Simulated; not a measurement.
## Two states of Cr3GaN

```yaml
crystal:
  lattice:
    - [5.31224, 0.00000, 0.00000]
    - [0.21025, 3.95883, 0.00000]
    - [0.00000, 0.00000, 16.95978]
  atoms:
    - { symbol: Cr, position: [0.72976, 0.01987, 0.02735] }
    - { symbol: Cr, position: [0.78436, 0.92275, 0.17181] }
    - { symbol: Cr, position: [0.28231, 0.06749, 0.21107] }
    - { symbol: Cr, position: [0.19848, 0.95708, 0.06098] }
    - { symbol: Ga, position: [0.50042, 0.53695, 0.27202] }
    - { symbol: Ga, position: [0.99947, 0.45719, 0.11439] }
    - { symbol: Cr, position: [0.00933, 0.48437, 0.26351] }
    - { symbol: Cr, position: [0.50433, 0.50890, 0.12908] }
    - { symbol: N, position: [0.99104, 0.03339, 0.26662] }
    - { symbol: N, position: [0.47957, 0.00821, 0.12031] }
```

Single point with r2SCAN. Cutoff 500 eV, PAW datasets, 4×5×1 (shifted by 0.5, 0.5, 0 steps) k mesh, fermi-dirac filling (width 0.1 eV).

State A: Cr1 up, Cr2 down, Cr3 down, Cr4 down, Cr7 up, Cr8 up (collinear spin). State B: Cr1 down, Cr2 down, Cr3 down, Cr4 up, Cr7 up, Cr8 up (collinear spin).

Compare the two self-consistent states.

State B is lower by 8.0 meV an atom at zero smearing. So small a gap isn't resolved on this mesh where a state is a metal.

| state | free energy (meV/atom) | largest moment in a small sphere (μB) | net moment (μB/cell) | gap on mesh (eV) | pressure (GPa) | largest force (eV/Å) |
| --- | --- | --- | --- | --- | --- | --- |
| A | 8.4 | 3.11 | 2.75 | metal | 4.3 | 3.79 |
| B | 0.0 | 3.13 | 0.10 | metal | 4.8 | 4.81 |

Origin: a slab in vacuum, so it need not be a known compound. Caveats: the exchange-correlation potential is rough where the density is thin; semilocal functionals often miss the gap of such magnets; the k mesh is coarse if the cell is a metal; atoms or cell far from equilibrium; stress is the mean over slab and vacuum.

Of two timed runs behind this (inputs of 10 atoms), the shorter took 4.5 min of wall time and the longer 4.6 min, on 2 threads (processor not recorded). The program was a development build.
